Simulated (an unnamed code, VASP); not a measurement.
**Two plane-wave programs on Be**

```
Be
1.0
     2.02081    0.00000    0.00000
     0.00000    2.02081    0.00000
     0.00000    0.00000    2.66164
Be
1
Direct
  0.00000 0.00000 0.50000
```

The cell was built by a generator and needn't be a form met in nature.

Alike in both runs: task relaxation of cell and atoms; functional RPBE; dispersion D3(BJ); k mesh 13 × 13 × 10; occupations fermi-dirac, width 0.05 eV; no spin polarisation.

|  | VASP | unnamed code |
| --- | --- | --- |
| version | VASP 6.6.1 | unnamed code |
| potentials or method | VASP PAW PBE potentials, release 64 (Be) | unnamed-code PAW |
| plane-wave cutoff (eV) | 600 | 420 |
| valence electrons in the cell | 2 | 2 |

The unnamed code gave:

```
gap on the k mesh at the Fermi level, each at its own relaxed structure (eV) : none
relaxed volume (Å³/atom)                                                     : 8.31
relaxed cell length with the largest relative difference (Å)                 : 2.257
energy change over the relaxation (meV/atom)                                 : -146
```

Q: Estimate VASP's values.

A: gap on the k mesh at the Fermi level, each at its own relaxed structure (eV): none; relaxed volume (Å³/atom): 8.30; relaxed cell length with the largest relative difference (Å): 2.255; energy change over the relaxation (meV/atom): -147.

A gap of «none» marks a metal or a gap that the smearing closes.

Caveats: the volume moved by over 15 %; pairwise dispersion overbinds metals, which lowers pressure and volume; the PAW data sets were made with another functional, which shifts forces and pressure a little (VASP); the plane-wave basis is chosen anew once the cell has moved, so the energies of steps on either side of that aren't comparable (unnamed code); the PAW data sets come from PBE, with cores solved anew for the run's functional, which leaves a small shift of forces and pressure (unnamed code).

Cost of the runs:

- unnamed code: 3.3 s of wall time on 2 threads of an Arm Neoverse V2, started by `dft run input.yaml --threads 2 --pin off --max-ram 5632MiB --backend cpu --events-out ev --progress --plain --runs-dir out`.

Each run was timed once on a shared host, so it is rough. The unnamed code's time covers its whole relaxation, of 8 steps. The unnamed code was a development build. These times show the scale of the cost.
